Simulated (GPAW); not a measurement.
Runs of GPAW 26.7.0 on ZrC. It takes space group F-43m (No. 216, cubic). Conventional cell: a = 5.091 Å, b = 5.091 Å, c = 5.091 Å, α = 90.00°, β = 90.00°, γ = 90.00°. Around Zr (site symmetry -43m) lie 4 C at 2.20 Å. C (site symmetry -43m) has 4 Zr at 2.20 Å as nearest neighbours. The cell was built by a generator and needn't be a form met in nature.

| level | exact-exchange share | gap on the mesh (eV) |
| --- | --- | --- |
| PBEh(alpha) | 0.1 | 2.14 |
| PBEh(alpha) | 0.35 | (a) |
| PBEh(alpha) | 0.2 | (b) |
| PBEh(alpha) | 0.5 | 4.63 |
| PBE0 | 0.25 | 3.05 |

Alike in all rows: task single point; potentials or basis GPAW PAW data sets (gpaw-data 1.2.1), pw; no spin polarisation; cell as given; k mesh 3 × 3 × 3; cutoff (eV) 600; smearing fermi-dirac 0.05 eV; the mesh is coarse, so values aren't converged.

**Question.** Fill in the values left out.

**Answer.** (a) 3.67; (b) 2.75.

Caveats: all runs use coarse meshes; exact exchange converges slowly with the k mesh, and this mesh is small; an odd mesh through Γ misses points on the zone boundary, where band edges often lie.

A k mesh can miss the band edges, and the runs leave out spin-orbit coupling on Zr.

Wall time of the runs with 2 atoms in the input: PBE0 single point, 3.2 min; PBEh(alpha) single point (4 runs), 2.2 to 6.9 min each. They ran on 4 MPI ranks of Arm Neoverse V1. This isn't a like-for-like benchmark. The hosts were shared with other jobs.
